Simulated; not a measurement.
All numbers below come from DFT PBE, scalar-relativistic, plane waves, PAW. Cutoff 420 eV, Γ-centred meshes of about 0.25 Å⁻¹ or finer for metals and 0.3 Å⁻¹ for insulators (2π included), Gaussian smearing. Collinear spin where magnetic atoms keep a moment.

Temperature and zero-point effects are left out.

Two forms of MnSi were relaxed alike.

A. (ferromagnetic moments up to 1.2 μB)

```yaml
crystal:
  lattice:
    - [5.60673, 0.00000, 0.00000]
    - [0.00000, 2.83673, 0.00000]
    - [0.00000, 0.00000, 6.14589]
  atoms:
    - { symbol: Mn, position: [0.50504, 0.25000, 0.31586] }
    - { symbol: Mn, position: [0.99496, 0.75000, 0.81586] }
    - { symbol: Mn, position: [0.49496, 0.75000, 0.68414] }
    - { symbol: Mn, position: [0.00504, 0.25000, 0.18414] }
    - { symbol: Si, position: [0.17924, 0.25000, 0.55429] }
    - { symbol: Si, position: [0.32076, 0.75000, 0.05430] }
    - { symbol: Si, position: [0.82076, 0.75000, 0.44571] }
    - { symbol: Si, position: [0.67924, 0.25000, 0.94571] }
```

B. (no moments)

```yaml
crystal:
  lattice:
    - [2.79508, 0.00000, 0.00000]
    - [0.00000, 2.79508, 0.00000]
    - [0.00000, 0.00000, 2.79508]
  atoms:
    - { symbol: Mn, position: [0.50000, 0.50000, 0.50000] }
    - { symbol: Si, position: [0.00000, 0.00000, 0.00000] }
```

**Question.** Which form is favoured at zero pressure, and by what margin per atom?

**Answer.** B is lower, by 15 meV/atom. A has the MnP type, space group Pnma (No. 62), 12.2 Å³/atom and no gap on its mesh; B has the caesium chloride type, space group Pm-3m (No. 221), 10.9 Å³/atom and no gap. Counting Si atoms around Mn (those within 1.25 times the shortest such distance or 1.15 times the sum of covalent radii, 1.27 where that leaves under three), A has Mn 6 and B has Mn 8. A holds Si–Si chains (shortest 2.55 Å); in B the shortest Si–Si distance is 2.80 Å, near bonding range too. Their magnetic states differ too. The denser one is the lower, and pressure would at first widen the difference. In A, Mn is surrounded by 6 Si at 2.34–2.48 Å, 2 Mn at 2.67 Å and 4 Mn at 2.84–2.92 Å; around Si lie 6 Mn at 2.34–2.48 Å, 2 Si at 2.55 Å and 2 Si at 2.84 Å. In B, around Mn lie 8 Si at 2.42 Å and 6 Mn at 2.80 Å; Si has 8 Mn at 2.42 Å and 6 Si at 2.80 Å. Both come from trial cells of a structure search, whose lowest cell (FeSi (B20) type, P2_13, 11.5 Å³/atom) lies 138 meV/atom below the lower of the two. The part of the Crystallography Open Database at hand lists MnSi in space group No. 198, which no cell shown has.

For metals, differences of a few meV/atom aren't resolved. Another magnetic order may lie lower. Trial moments fell under 0.15 μB along the way in Pm-3m; another start might hold them. Cells relaxed within their symmetry can be saddle points. Some types were kept out of the candidates beforehand, so the set may lack a known form.

Cost: 4 of the runs behind this (PBE cell relaxation; inputs of 2 to 8 atoms) needed 3.5 s to 3.2 min of wall time each, on one thread of Intel Xeon 6975P-C (Granite Rapids). Launch command: `dft run input.yaml --threads 1 --pin off --max-ram 2560MiB --backend cpu --events-out ev --progress --plain --runs-dir out`. The hosts were shared, and the program was a development build.
